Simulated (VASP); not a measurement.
## Si12Ni2H (an interface model): work function with PBE

Si12Ni2H (an interface model):

```
Si Ni H
1.0
     3.86690    0.00000    0.00000
    -1.93345    3.34883    0.00000
     0.00000    0.00000   30.62529
Si Ni H
12 2 1
Direct
  0.00000 0.00000 0.24551
  0.66667 0.33333 0.27037
  0.66667 0.33333 0.34752
  0.33333 0.66667 0.37314
  0.33333 0.66667 0.45035
  0.00000 0.00000 0.47593
  0.00000 0.00000 0.55327
  0.66667 0.33333 0.57855
  0.66667 0.33333 0.65549
  0.00000 0.00000 0.70037
  0.33333 0.66667 0.75641
  0.66667 0.33333 0.80115
  0.33333 0.66667 0.68086
  0.00000 0.00000 0.77764
  0.00000 0.00000 0.19638
```

The cell was built by a generator and needn't be a form met in nature.

```json
{
  "Program": "VASP 6.6.1",
  "Task": "work function",
  "Functional": "PBE",
  "Potentials or basis": "VASP PAW PBE potentials, release 64 (Si, Ni, H)",
  "Cutoff": "520 eV",
  "k mesh": "15 × 15 × 1",
  "Occupations": "methfessel-paxton, width 0.1 eV",
  "Spin": "no spin polarisation",
  "Dipole correction": "yes",
  "Further INCAR settings": "ALGO = Normal; EDIFF = 1e-06"
}
```

| Quantity | Value |
| --- | --- |
| Largest force | 0.069 eV/Å |
| Band gap on the k mesh | none (metal or under the smearing width) |
| Work function of the upper face | 4.77 eV |
| Work function of the lower face | 4.32 eV |

Forces in eV/Å, atoms in the order of the input:
```
Si   0.000  0.000 -0.011
Si   0.000  0.000 -0.015
Si   0.000  0.000 -0.020
Si   0.000  0.000  0.003
Si   0.000  0.000 -0.004
Si   0.000  0.000  0.005
Si   0.000  0.000  0.014
Si   0.000  0.000  0.005
Si   0.000  0.000 -0.056
Si   0.000  0.000  0.048
Si   0.000  0.000 -0.063
Si   0.000  0.000  0.069
Ni   0.000  0.000  0.021
Ni   0.000  0.000 -0.002
H    0.000  0.000  0.006
```

Levels at points of the mesh, in eV from the Fermi level:
```csv
k point,band 32,band 33,band 34,band 35,band 36,band 37,band 38,band 39
"(0.00, 0.00, 0.00)",0.17,0.26,1.18,1.31,1.52,1.53,1.53,1.77
```

It took 6.4 min on 4 MPI ranks on Intel(R) Xeon(R) Platinum 8488C (Sapphire Rapids) (shared host), peak memory 0.71 GiB a rank.

Spin polarisation is off, so any magnetic state and its effect on volume and gap are missing.
